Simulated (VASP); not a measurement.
## BeS in VASP 6.6.1, single-point calculation

INCAR

```
ISMEAR = -1
GGA = CA
LREAL = .FALSE.
NBANDS = 11
PREC = Accurate
ISIF = 2
LCHARG = .FALSE.
EDIFF = 1E-7
NELMIN = 4
IBRION = -1
ENCUT = 520
LWAVE = .FALSE.
NSW = 0
LASPH = .TRUE.
NELM = 92
SIGMA = 0.02
```

KPOINTS

```
KPOINTS created by Atomic Simulation Environment
0
Monkhorst-Pack
8 8 8
0 0 0
```

POSCAR

```
Be S
 1.0000000000000000
    -0.0083000000000000    2.4096000000000002    2.3793000000000002
     2.4880000000000000    0.0256000000000000    2.3454000000000002
     2.5222000000000002    2.4100000000000001   -0.0087000000000000
 Be  S
   1   1
Cartesian
  2.4988274900000000  2.4121509600000000  4.5649160100000001
  1.2882974500000000  1.1442051600000001  1.1454284400000001
```

The recommended LDA PAW datasets give the neutral cell 8 valence electrons.

Command

```
mpirun -np 1 vasp_std
```

Task: Predict the outcome of this run.

Result: It converged. Results: gap between bands v and c on the k mesh 2.67 eV; least direct gap on the k mesh 5.12 eV; pressure -1.6 GPa; largest force 1.35 eV/Å. Band v is the last that the valence electrons fill when counted band by band, and c is the next.

OSZICAR

```
N       E                     dE             d eps       ncg     rms          rms(c)
DAV:   1     0.175348678857E+02    0.17535E+02   -0.37426E+03  5640   0.619E+02
DAV:   2    -0.102145084862E+02   -0.27749E+02   -0.26639E+02  7356   0.108E+02
DAV:   3    -0.112722468182E+02   -0.10577E+01   -0.10560E+01  7153   0.217E+01
DAV:   4    -0.112783331810E+02   -0.60864E-02   -0.60856E-02  6693   0.188E+00
DAV:   5    -0.112783823477E+02   -0.49167E-04   -0.49166E-04  7135   0.167E-01    0.582E+00
DAV:   6    -0.110899938118E+02    0.18839E+00   -0.15315E-01  6393   0.181E+00    0.384E+00
DAV:   7    -0.110211761730E+02    0.68818E-01   -0.15198E-01  6685   0.189E+00    0.921E-01
DAV:   8    -0.110207495984E+02    0.42657E-03   -0.82089E-03  6722   0.516E-01    0.221E-01
DAV:   9    -0.110207066353E+02    0.42963E-04   -0.36813E-04  6626   0.126E-01    0.618E-02
DAV:  10    -0.110207039562E+02    0.26791E-05   -0.24904E-05  6713   0.274E-02    0.171E-02
DAV:  11    -0.110207061215E+02   -0.21653E-05   -0.27857E-06  6552   0.112E-02    0.107E-02
DAV:  12    -0.110207061011E+02    0.20364E-07   -0.85414E-08  4923   0.207E-03
   1 F= -.11020706E+02 E0= -.11020706E+02  d E =-.450855E-12
```

The shifted mesh misses Γ, so a band edge there is missed.

On sound settings LDA gives a gap of 2.40 eV on its mesh and a pressure of -1.6 GPa for the intended cell.

Cost: the VASP run behind this (2 atoms in its input) needed 29 s of wall time on one MPI rank of Intel Xeon 6975P-C. The host was shared with other jobs.
